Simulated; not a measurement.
A generator proposed this cell of Mg5ZnS6.

Space group P-3m1 (No. 164). a = 3.846 Å, b = 3.846 Å, c = 18.840 Å, α = 90.00°, β = 90.00°, γ = 120.00°
```
atom  site  symmetry       x       y       z
  Mg    2d       3m. 0.3333  0.6667  0.8333
  Mg    1a      -3m. 0.0000  0.0000  0.0000
  Mg    2d       3m. 0.3333  0.6667  0.3333
  Zn    1b      -3m. 0.0000  0.0000  0.5000
   S    2d       3m. 0.6667  0.3333  0.9167
   S    2c       3m. 0.0000  0.0000  0.2500
   S    2d       3m. 0.6667  0.3333  0.4167
```

The calculation used DFT PBE, scalar-relativistic, plane waves, PAW. Cutoff 420 eV; k points 6×6×1 on the computed 12-atom cell (Γ-centred); Gaussian smearing, width 0.10 eV; no spin polarisation.

The zero of energy is the elements' standard structures at the same level; no fitted shifts are applied.

Q: What does a single point on this coarse mesh give?

A: The pressure is -7.4 GPa (the mean over three directions, positive in compression), the largest force is 0.31 eV/Å, and the energy is −1.22 eV/atom against the elements. The shortest distance is 2.72 Å.

Q: How much does it gain on relaxing, and where does it end?

A: Relaxing gains about 0.07 eV/atom in 7 ionic steps and ends at −1.282 eV/atom on the finer mesh. The symmetry stays P-3m1 (No. 164). The volume per atom shrinks by 12.1 %, from 20.1 to 17.7 Å³. The shortest distance goes from 2.72 Å (Mg–S and Zn–S) to 2.57 Å (Zn–S). Conventional cell: a = 3.686 Å, c = 18.027 Å. Mg on a site of symmetry 3m has 6 S at 2.61 Å; Zn has 6 S at 2.57 Å; S on its first site is surrounded by 6 Mg at 2.61 Å; 4 more sites not described.

The last run used a 12×12×2 mesh (in the run's order of axes) for its 12-atom cell and Gaussian smearing of 0.02 eV. The reference form of S is held partly by dispersion forces, which this level lacks. The relaxation can't lower the symmetry of the start. A later test with randomly moved atoms came back to the same energy, though modes that don't fit the test's cell weren't probed. Another cell of Mg5ZnS6 relaxed alike, in P31m, lies 49 meV/atom lower, so this cell isn't the stable form at this level.

Wall times with 12 atoms in the input, where recorded: PBE single point, 12 s; PBE cell relaxation (3 runs), 63 s to 3.7 min each. They ran on one thread of Arm Neoverse N1. Launch command: `dft run input.yaml --threads 1 --pin off --max-ram 2560MiB --backend cpu --events-out ev --progress --plain --runs-dir out`. The times give a sense of scale, and aren't a controlled comparison. The hosts were shared, so the times are rough. The program was a development build.
